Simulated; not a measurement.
The calculation used DFT PBE, scalar-relativistic, plane waves, PAW. All cells share a 420 eV cutoff and Γ-centred k meshes spaced at most about 0.3 Å⁻¹ (about 0.25 or finer for metals, 2π included). No spin polarisation.

Temperature and zero-point effects are left out.

Question: Which of these relaxed structures of InGaP2 is the lowest in energy?
A.

```xyz
4
Lattice="2.0267 1.1701 6.6453 -2.0267 1.1701 6.6453 0.0000 -2.3402 6.6453" Properties=species:S:1:pos:R:3 pbc="T T T"
In    0.0000    0.0000    9.9575
Ga    0.0000    0.0000   19.9316
P     0.0000    0.0000   17.5538
P     0.0000    0.0000    7.3810
```

B.

```xyz
4
Lattice="3.8036 0.0000 0.0000 0.0000 3.8036 0.0000 0.0000 0.0000 5.3619" Properties=species:S:1:pos:R:3 pbc="T T T"
In    0.0000    0.0000    0.0000
Ga    1.9018    1.9018    2.6810
P     0.0000    0.0000    2.6810
P     1.9018    1.9018    0.0000
```

C.

```xyz
4
Lattice="-2.3522 2.8567 3.9673 2.3522 -2.8567 3.9673 2.3522 2.8567 -3.9673" Properties=species:S:1:pos:R:3 pbc="T T T"
In    2.3522    0.0000    0.0000
Ga    0.0000    0.0000    3.9673
P     0.0000    2.8567    1.0717
P     2.3522    0.0000    2.8957
```

Answer: A. The next of these, B, lies 0.34 eV/atom higher. Forms: A R3m; B P4/mmm; C Immm. Counting P atoms around Ga and In (those within 1.25 times the shortest such distance or 1.15 times the sum of covalent radii): A has In 4, Ga 4; B has In 6, Ga 6; C has In 2, Ga 4. C holds P–P pairs (shortest 2.14 Å) (bonds between like non-metal atoms; other contacts aren't counted). Origin: A, reached from a Materials Project cell; B and C, invented. The lowest form computed isn't among them: it has In and Ga ordered on zinc blende sites, space group P-4m2 (No. 115), 23.6 Å³/atom and lies 11 meV/atom below the best shown.

Cells relaxed within their symmetry can be saddle points. Some types were kept out of the candidates beforehand, so the set may lack a known form.
